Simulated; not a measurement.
# Structure search for BiBr2

All numbers below come from DFT PBE, scalar-relativistic, plane waves, PAW. Settings: cutoff 420 eV, Γ-centred meshes spaced at most about 0.3 Å⁻¹, and about 0.25 Å⁻¹ or finer for metals (2π included), Gaussian smearing. No spin polarisation.

Formation energies are uncorrected and refer to the elements' standard structures at the same level. The references include crystalline Br.

All energies are static (0 K, no zero-point motion). The comparison covers the computed candidates alone. No dispersion correction is applied, so the spacing and binding between layers, chains or molecules are poorly described (P4_2/nmc, I4/mmm), and this can change margins and order among such cells. These runs have no spin–orbit coupling, which can matter for Bi. In Fm-3m, I4/mmm an odd number of electrons in the primitive cell allows no gap without spin; a larger cell or a magnetic state could open one. The reference form of Br is held partly by dispersion forces, which this level lacks.

Invented guesses were relaxed alike, and ends that match in structure were merged. ΔE counts from the first row. Coordination counts Br atoms around Bi (those within 1.25 times the shortest such distance or 1.15 times the sum of covalent radii; the shortest distance is added where it is long for a bond). The ends were matched against large subsets of the Crystallography Open Database and the Materials Project, so a missing match doesn't prove that a structure is unreported.

```json
{"#": "1", "reached from": "tetragonal zirconia type (P4_2/nmc)", "type and space group": "P4_2/nmc (No. 137)", "atoms": "6", "Å³/atom": "39.9", "coordination": "Bi 4", "ΔE (meV/atom)": "0", "gap on mesh (eV)": "0.00", "in databases": "no match"}
{"#": "2", "reached from": "random cell", "type and space group": "fluorite, Fm-3m (No. 225)", "atoms": "3", "Å³/atom": "33.1", "coordination": "Bi 8 from 3.2 Å", "ΔE (meV/atom)": "96", "gap on mesh (eV)": "0.00", "in databases": "no match"}
{"#": "3", "reached from": "MoSi2 (C11b) type (I4/mmm)", "type and space group": "I4/mmm (No. 139)", "atoms": "3", "Å³/atom": "32.5", "coordination": "Bi 8 from 3.2 Å", "ΔE (meV/atom)": "176", "gap on mesh (eV)": "0.00", "in databases": "no match"}
```

The lowest: Space group P4_2/nmc (No. 137), tetragonal, a = 5.325 Å, c = 8.451 Å. Bi is surrounded by 4 Br at 2.89 Å; Br has 2 Bi at 2.89 Å. Its energy over the elements is −0.42 eV/atom. It lies below the elements, which doesn't yet make it stable against other compounds or structures. An observed structure of this formula, if there is one, may be missing.

```cif
data_structure
_symmetry_space_group_name_H-M 'P 1'
_symmetry_Int_Tables_number 1
_cell_length_a 5.3253
_cell_length_b 5.3253
_cell_length_c 8.4506
_cell_angle_alpha 90.000
_cell_angle_beta 90.000
_cell_angle_gamma 90.000
_cell_volume 239.65
loop_
_atom_site_label
_atom_site_type_symbol
_atom_site_fract_x
_atom_site_fract_y
_atom_site_fract_z
_atom_site_occupancy
Bi1 Bi 0.00000 0.00000 0.00000 1
Bi2 Bi 0.50000 0.50000 0.50000 1
Br1 Br 0.00000 0.50000 0.13166 1
Br2 Br 0.00000 0.50000 0.63166 1
Br3 Br 0.50000 0.00000 0.36834 1
Br4 Br 0.50000 0.00000 0.86834 1
```

The second: Space group Fm-3m (No. 225), cubic, a = 7.350 Å. Bi is surrounded by 8 Br at 3.18 Å; Br is surrounded by 4 Bi at 3.18 Å and 6 Br at 3.68 Å. Counting Br atoms around Bi, the first has Bi 4 and the second has Bi 8 from 3.2 Å. Cells relaxed within their symmetry can be saddle points.

Space group Fm-3m (No. 225). a = 7.350 Å, b = 7.350 Å, c = 7.350 Å, α = 90.00°, β = 90.00°, γ = 90.00°
| atom | site | symmetry | x | y | z |
| --- | --- | --- | --- | --- | --- |
| Bi | 4b | m-3m | 0.5000 | 0.0000 | 0.0000 |
| Br | 8c | -43m | 0.2500 | 0.7500 | 0.7500 |

Some structure types and database cells were kept out of the candidates from the start, so a known form may be missing.
